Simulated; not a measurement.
An ordered 4-atom cell of AlBAs2 on the zincblende lattice (R3m) was put through the program (plane waves). The start is a rough guess from atomic radii.

Starting structure:
```xyz
4
Lattice="1.7825 1.0291 5.8215 -1.7825 1.0291 5.8215 0.0000 -2.0582 5.8215" Properties=species:S:1:pos:R:3 pbc="T T T"
B     1.7825    1.0291    5.8215
Al    0.0000    0.0000    8.7322
As    0.0000    0.0000    6.5492
As    0.0000    0.0000   15.2814
```

The output, standing remarks left out:
```
Functional definition: PBE
Crystal: 4 atoms, lattice volume = 64.071 Å³
Basis set: ecut = 420 eV, 1237 PW (Γ), FFT grids on a1−a2, a2, −a2+a3
Bands: 22, of which v1, the nominal top of the filled ones, is band 18 counted from 1 (17 counted from 0)
Symmetry: 6 space group operations
Space group: R3m (ITA 160)
k-points: 65 of 512 (time reversal used)
preconditioner: auto → none  [insulator: Δε(μ)=0.919 eV  σ=0.020 eV  ℏωp=18.6 eV]
relax step 1: F+E_penalty+E_count = -10404.40156132 eV  max|allowed force component| = 4.291e0 eV/Å  Δτ_max = 0.0000 Å  P = +22.694 GPa  Ω = 64.071 Å³
relax step 2: F+E_penalty+E_count = -10405.55672884 eV  max|allowed force component| = 1.151e0 eV/Å  Δτ_max = 0.1833 Å  P = +4.467 GPa  Ω = 71.283 Å³
relax step 3: F+E_penalty+E_count = -10405.72405853 eV  max|allowed force component| = 3.185e-1 eV/Å  Δτ_max = 0.0652 Å  P = +0.142 GPa  Ω = 74.194 Å³
relax step 4: F+E_penalty+E_count = -10405.72881134 eV  max|allowed force component| = 1.144e-1 eV/Å  Δτ_max = 0.0159 Å  P = +0.077 GPa  Ω = 74.431 Å³
relax step 5: F+E_penalty+E_count = -10405.72922075 eV  max|allowed force component| = 6.169e-2 eV/Å  Δτ_max = 0.0079 Å  P = +0.008 GPa  Ω = 74.461 Å³
relax step 6: F+E_penalty+E_count = -10405.72935967 eV  max|allowed force component| = 6.782e-4 eV/Å  Δτ_max = 0.0028 Å  P = +0.001 GPa  Ω = 74.479 Å³
relax step 7: F+E_penalty+E_count = -10405.73731879 eV  max|allowed force component| = 1.477e-3 eV/Å  Δτ_max = 0.0000 Å  P = +0.134 GPa  Ω = 74.479 Å³  (SCF on a basis re-selected at this cell)
relax step 8: F+E_penalty+E_count = -10405.73733411 eV  max|allowed force component| = 3.369e-3 eV/Å  Δτ_max = 0.0004 Å  P = +0.016 GPa  Ω = 74.581 Å³
relax step 9: F+E_penalty+E_count = -10405.73736843 eV  max|allowed force component| = 3.368e-3 eV/Å  Δτ_max = 0.0000 Å  P = +0.016 GPa  Ω = 74.581 Å³  (SCF on a basis re-selected at this cell)
SCF converged after 5 iterations
Free energy (F): -10405.737368 eV
Fermi energy:    8.617014 eV
--- Per-component energies (eV) ---
  E_band       = -503.089900
  E_kinetic    = 274.044073
  E_local      = -4001.061820
  E_nonlocal   = -1317.559122
  E_hartree    = 2155.181876
  E_xc         = -228.856678
  E_vxc        = -223.850001
  E_paw        = -4218.077997
  E_vpaw       = 454.973234
  E_ewald      = -3069.407712
--- Forces (eV/Å), atoms counted from 1 ---
  atom   1  B       0.00000      0.00000    -0.00031
  atom   2  Al      0.00000      0.00000    -0.00203
  atom   3  As      0.00000      0.00000    -0.00103
  atom   4  As      0.00000      0.00000      0.00337
--- Stress (GPa, compression-positive) ---
        0.020210       0.000000       0.000000
        0.000000       0.020210       0.000000
        0.000000       0.000000       0.006854
  P = ⅓ Tr σ = 0.0158 GPa (0.158 kbar)
--- Relaxed structure (7 steps of the walk, 7 accepted, 2 SCFs on fresh bases) ---
  F+E_penalty+E_count = -10405.73736843 eV   max|allowed force component| = 3.368e-3 eV/Å
  cell:  # Å, volume = 74.5806 Å³
    - [1.857602, 1.072487, 6.239211]
    - [-1.857602, 1.072487, 6.239211]
    - [0.000000, -2.144974, 6.239211]
  atoms:
    - { symbol: B, position: [0.997910, -0.002090, -0.002090] }
    - { symbol: Al, position: [0.499146, 0.499146, 0.499146] }
    - { symbol: As, position: [0.366384, 0.366384, 0.366384] }
    - { symbol: As, position: [0.886560, 0.886560, 0.886560] }
```

**Question.** What input produced it? Give the YAML.

**Answer.**
```yaml
crystal:
  # lattice and atoms as above
kpoints:
  mp_grid: { grid: [8, 8, 8] }
hamiltonian:
  xc: pbe
scf:
  occupations: { method: fermi_dirac, width: 0.02 }
relax:
  f_tol: 0.005
  cell: {}
```
The relax steps with a changing cell volume need the relax block with cell. Keys that only write grids to files are left aside. This is the file that was run, less any keys that only write grids; thresholds and some counts can't be read off the log exactly.

Command: `dft run input.yaml --threads 2 --pin off --max-ram 2211MiB --backend cpu --events-out ev --progress --plain --runs-dir out`. It took 59 s on 2 threads of Arm Neoverse V1 (shared host); peak host memory 0.45 GiB.

(Calculated; spin-unpolarised; the phase may be known or hypothetical.)
